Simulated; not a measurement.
input.yaml

```yaml
crystal:
  lattice:
    - [2.4340047625, 0.0, 0.0]
    - [-1.2170023812, 2.1079099573, 0.0]
    - [0.0, 0.0, 7.8377764739]
  atoms:
    - { symbol: Mn, position: [1.0, 0.0, 1.0] }
    - { symbol: Mn, position: [1.0, 1.0, 0.5] }
    - { symbol: Mn, position: [0.3333333333, 0.6666666667, 0.25] }
    - { symbol: Mn, position: [0.6666666667, 0.3333333333, 0.75] }
hamiltonian:
  xc: lda
  pseudopotentials:
    kind: paw
    paw:
      Mn: "pseudopotentials/Mn.paw"
basis:
  ecutwfc: 420
  fft_grid_basis: typed
kpoints:
  mp_grid: { grid: [19, 19, 6], shift: [0, 0, 0] }
magnetization:
  spin_polarized: false
scf:
  occupations: { method: fermi_dirac, width: 0.1 }
```

and its output:

```
Warning: the record states the generating functional pbe (its physics header spells it `PBE`), which answers neither for hamiltonian.xc's functional nor for the lda family's — results may be inconsistent (PPs are generated against a specific XC)
Engine: dft, aarch64-unknown-linux-gnu
Pseudopotentials: kind: paw
Pseudopotential: Mn, paw, valence charge 15, recommended cutoff 420 eV (normal) 
Functional definition: SPW92
  exchange = slater_x
  correlation = pw_c
Crystal: 4 atoms, lattice volume = 40.213 Å³
Basis set: ecut = 420 eV, 753 PW (Γ)
Bands: 36, of which v1, the nominal top of the filled ones, is band 30 counted from 1 (29 counted from 0)
Symmetry: 24 space group operations
Space group: P63/mmc (ITA 194), of the structure as read, at distance tolerance 3.4e-5 Å
k-points: 160 of 2166
Non-local potential: Mn, projectors of the file, l = 0: 3, l = 1: 2, l = 2: 3, l = 3: 1
PAW form: soft (Blöchl's): semilocal exchange-correlation on the pseudo side does not see the compensation charge
PAW frozen core: Mn, regenerated for the run's functional, and the local potential with it (the file was generated under x = pbe(κ = 0.804, μ = 0.2195149727645171), c = pbe(β = 0.06672455060314922))
PAW one-centre angular grid: Mn, 590 points (default); XC on 64 Gauss nodes
Initial density: superposition of atomic densities (neutral atoms: chi_scale 0, normalization atom), corrected by the library's trained network
Initial wavefunctions: pseudopotential atomic-orbital guess
Functional: x = slater, c = lda
SCF iter   1: F=—  HF=-15365.422888 eV  |F-HF|=—  |Δ(HF+E_count)|=         —  Δρ=1.91e-2  dr2=6.75e-2  ethr=1.77e-3  ⟨swp⟩=5.0  Hψ=38552  notcnv=0  defer=4
automatic band count: the SCF goes on with 42 bands, as 36 were too few: the levels above may hold too much charge
SCF iter   2: F=—  HF=-15365.409514 eV  |F-HF|=—  |Δ(HF+E_count)|=   1.34e-2  Δρ=7.46e-3  dr2=9.06e-3  ethr=1.12e-4  ⟨swp⟩=2.3  Hψ=13838  notcnv=0  defer=115
SCF iter   3: F=—  HF=-15365.407268 eV  |F-HF|=—  |Δ(HF+E_count)|=   2.25e-3  Δρ=1.57e-3  dr2=8.77e-4  ethr=1.51e-5  ⟨swp⟩=2.0  Hψ=9543  notcnv=0  defer=115
SCF iter   4: F=—  HF=-15365.407207 eV  |F-HF|=—  |Δ(HF+E_count)|=   6.07e-5  Δρ=2.35e-4  dr2=2.17e-5  ethr=1.46e-6  ⟨swp⟩=1.1  Hψ=6629  notcnv=0  defer=115
SCF iter   5: F=—  HF=-15365.407215 eV  |F-HF|=—  |Δ(HF+E_count)|=   7.88e-6  Δρ=5.05e-5  dr2=5.89e-7  ethr=3.62e-8  ⟨swp⟩=1.8  Hψ=9019  notcnv=0  defer=115
SCF iter   6: F=-15365.407215 eV  HF=-15365.407215 eV  |F-HF|=1.89e-8  |Δ(HF+E_count)|=   6.48e-8  Δρ=9.60e-6  dr2=1.63e-8  ethr=1.67e-10  ⟨swp⟩=3.0  Hψ=17127  notcnv=0
SCF 1 converged in 6 iterations: F = -15365.407215 eV  dr2 = 1.63e-8
SCF converged after 6 iterations
Free energy (F): -15365.407215 eV
Harris-Foulkes:  -15365.407215 eV  (|F-HF|=1.89e-8)
Internal energy: -15365.248080 eV  (E = F + TS)
E sigma→0 (E₀):  -15365.327648 eV
Entropy (-TS):   -0.159135 eV (-39.784 meV/atom)
Fermi energy:    21.516907 eV
--- Per-component energies (eV) ---
  E_band       = -545.052041
  E_kinetic    = 1245.037334
  E_local      = -5984.394852  (includes V_loc(G=0)·N_el)
  E_nonlocal   = 962.755174
  E_hartree    = 2500.660733
  E_xc         = -464.920060
  E_vxc        = -598.574594  (∫ρ·V_xc dr)
  E_paw        = -4954.707161  (= ΣΔE_a)
  E_vpaw       = -1171.195965  (= ΣTr[D̂ρ^β])
  E_aug_tail   = -0.000040  (compensation charges beyond the density's cutoff)
  E_ewald      = -8671.215020
  E_core_change = 1.535812  (= ΣΔE_core)
  E_smearing   = -0.159135  (= −TS)
  E_closure    = 0.000000  (closes the sum)
  Σ components = -15365.407215   (vs F -15365.407215, Δ=0.00e0)
```

Run time: the run behind this (4 atoms in its input) needed 10 s of wall time on 2 threads of Arm Neoverse N1. The host was shared, and the program was a development build.
